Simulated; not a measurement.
Structures of ScAs₃: which is lowest?

Plane-wave DFT with scalar-relativistic PAW potentials, cutoff 420 eV, Γ-centred meshes chosen by cell and gap, Gaussian smearing with energies taken to zero width. Every cell was relaxed (cell and atoms) in a run of its own, within the symmetry of its start. Functional: PBE.

Relaxed structures (starts from databases or built by putting these elements on another compound's sites):
A. P6/mmm, 4 atoms in the computed cell, a = 4.880 Å, c = 5.146 Å; sites (symmetry × multiplicity) Sc 6/mmm × 1, As -6m2 × 2 + 6/mmm × 1; start: built
B. Pm-3m, 4 atoms in the computed cell, a = 4.256 Å; sites (symmetry × multiplicity) Sc m-3m × 1, As 4/mm.m × 3; start: built
C. P6_3/mmc, 8 atoms in the computed cell, a = 4.568 Å, c = 9.378 Å; sites (symmetry × multiplicity) Sc -6m2 × 2, As -6m2 × 2 + 3m. × 4; start: built

Q: Rank them by energy. Could pressure change the order?

A:
| structure | group | E − E(lowest) (meV/atom) | V (Å³/atom) | gap on mesh (eV) |
| --- | --- | --- | --- | --- |
| B | Pm-3m | 0.0 | 19.27 | 0.00 |
| C | P6_3/mmc | 6.7 | 21.18 | 0.00 |
| A | P6/mmm | 483 | 26.53 | 0.00 |

B is lowest, 7 meV/atom under C. The lowest is also the densest of these, so pressure wouldn't bring one of the others in at first order. Other structures may lie lower than all of these, and vibrations aren't counted.

Timing: 3 timed runs behind this (PBE cell relaxation; inputs of 4 to 8 atoms) needed 68 s to 2.3 min of wall time each, on one thread of Arm Neoverse V1. Launch command: `dft run input.yaml --threads 1 --pin off --max-ram 2560MiB --backend cpu --events-out ev --progress --plain --runs-dir out`. The hosts were shared with other jobs. The program was a development build.
